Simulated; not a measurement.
A band-structure calculation of a 12-atom cell of SiGeO4 built on monoclinic HfO2 (relaxed group P2/c) with the program, at the level PBE. The geometry is the r2SCAN minimum.

```yaml
crystal:
  lattice:
    - [4.6036192663, -0.0470761667, 0.3692121726]
    - [-0.0484130136, 4.1974259122, -0.0060611062]
    - [-0.4140493151, 0.0026835657, 5.1629789446]
  atoms:
    - { symbol: Si, position: [0.2500002326, 0.4999999489, 0.6489244123] }
    - { symbol: Ge, position: [0.7500001462, 0.9999989649, 0.8377424713] }
    - { symbol: Si, position: [0.7499997674, 0.5000000511, 0.3510755877] }
    - { symbol: Ge, position: [0.2499998538, 1.0351e-06, 0.1622575287] }
    - { symbol: O, position: [0.4102550926, 0.7594593633, 0.8769579237] }
    - { symbol: O, position: [0.5707485746, 0.2776646592, 0.6086333173] }
    - { symbol: O, position: [0.5897449074, 0.2405406367, 0.1230420763] }
    - { symbol: O, position: [0.4292514254, 0.7223353408, 0.3913666827] }
    - { symbol: O, position: [0.0707483251, 0.2776648778, 0.3913670237] }
    - { symbol: O, position: [0.9102551082, 0.7594590528, 0.1230421289] }
    - { symbol: O, position: [0.9292516749, 0.7223351222, 0.6086329763] }
    - { symbol: O, position: [0.0897448918, 0.2405409472, 0.8769578711] }
kpoints:
  mp_grid: { grid: [6, 6, 6] }
  band_path:
    path:
      - [0.0, 0.0, 0.0]
      - [-3.108258559517e-07, -2.219357869702e-20, 0.4999999999999]
      - [-0.5000003108257, 9.512425206527e-19, 0.4999999999999]
      - [-0.4999999999999, 7.894268546811e-19, 6.46890625249e-19]
      - [0.0, 0.0, 0.0]
      - [-0.4999999999999, 0.5, 4.562727642844e-07]
      - [-0.5000003108257, 0.5, 0.5000004562726]
      - [-3.108258559517e-07, -2.219357869702e-20, 0.4999999999999]
      - [-3.108258589012e-07, 0.5, 0.5000004562726]
      - [-2.944687845735e-15, 0.5, 4.562727642726e-07]
      - [0.0, 0.0, 0.0]
    npoints: 10
hamiltonian:
  xc: pbe
scf:
  occupations: { method: fermi_dirac, width: 0.02 }
  n_extra_bands: 7
output:
  forces: true
  stress: true
  eigenvalues: true
```

Some lines of the output have been replaced by numbered gaps.
```
Warning: the atoms were moved onto the symmetric positions of the space group found under crystal.symmetry.tolerance 1.0e-5 (fractional […]
Functional definition: PBE
Crystal: 12 atoms, lattice volume = 100.396 Å³
Basis set: ecut = 420 eV, 1957 PW (Γ)
Bands: 49, of which v1, the nominal top of the filled ones, is band 42 counted from 1 (41 counted from 0)
Symmetry: 4 space group operations
Space group: P2/c (ITA 13)
k-points: 80 of 216
Free energy (F): -14405.591669 eV
[1]
--- Per-component energies (eV) ---
  E_band       = -90.922913
  E_kinetic    = 1750.308751
  E_local      = -6899.058203
  E_nonlocal   = 1282.043213
  E_hartree    = 2855.541405
  E_xc         = -857.756153
  E_vxc        = -986.206745
  E_paw        = -6351.434376
  E_vpaw       = -949.119976
  E_ewald      = -6185.257058
--- Forces (eV/Å), atoms counted from 1 ---
[2]
--- Stress (GPa, compression-positive) ---
[3]
--- Band table (eV; the first three rows and the last of 80) ---
[4]
```

The rows of the band table are 0: (0, 0, 0) = Γ, 1: (0, 0, 1/6), 2: (0, 0, 1/3), 79: (-1/2, -1/2, -1/2) = E.

Question: What stood in the gaps? They hold the forces, the stress, the Fermi energy and the band table.

Answer:
```
[1]
Fermi energy:    12.174309 eV
[2]
  atom   1  Si      0.00005     0.00000    -0.00057
  atom   2  Ge      0.00511    -0.00003    -0.06377
  atom   3  Si    -0.00005      0.00000      0.00057
  atom   4  Ge    -0.00511      0.00003      0.06377
  atom   5  O     -0.09061    -0.19588      0.00507
  atom   6  O     -0.07909      0.00030    -0.13130
  atom   7  O       0.09061      0.19588    -0.00507
  atom   8  O       0.07909    -0.00030      0.13130
  atom   9  O     -0.09900      0.00043      0.11702
  atom  10  O     -0.08866    -0.19589    -0.01924
  atom  11  O       0.09900    -0.00043    -0.11702
  atom  12  O       0.08866      0.19589      0.01924
[3]
       11.123084       0.036555       0.063321
        0.036556      10.183732       0.003009
        0.063321       0.003009      10.338341
  P = ⅓ Tr σ = 10.5484 GPa (105.484 kbar)
[4]
  k-point 0: bands = […, 9.0457, 9.1822, 9.6488, 10.1064, 10.1446, 10.4035, 13.9167, 16.2800, 18.6242, 18.9026, …]
  k-point 1: bands = […, 8.7338, 9.0020, 9.3321, 9.8086, 10.1486, 10.4001, 14.3220, 16.3323, 18.8399, 18.9533, …]
  k-point 2: bands = […, 8.4686, 8.6274, 8.9988, 9.3044, 10.1580, 10.3471, 15.1256, 16.2780, 18.9084, 19.7585, …]
  k-point 79: bands = […, 8.5872, 8.5872, 9.4322, 9.4322, 9.7891, 9.7891, 16.0125, 16.0125, 18.6718, 18.6718, …]
```
The trailing digits, and the zero of the energies, depend on the potentials and thresholds.

With PBE the gap is 3.51 eV and direct, at Γ. The mean pressure at these positions is +10.55 GPa, compression counted positive. The largest force is 0.22 eV/Å.

It took 10 s on 1 × NVIDIA H100 80GB HBM3 with 2 threads of AMD EPYC 7R13 Processor (Zen 3), with other jobs on the host; peak host memory 1.2 GiB.

The calculation is spin-unpolarised, and the structure need not be a phase that has been made.

The runs are scalar-relativistic, without spin-orbit coupling.
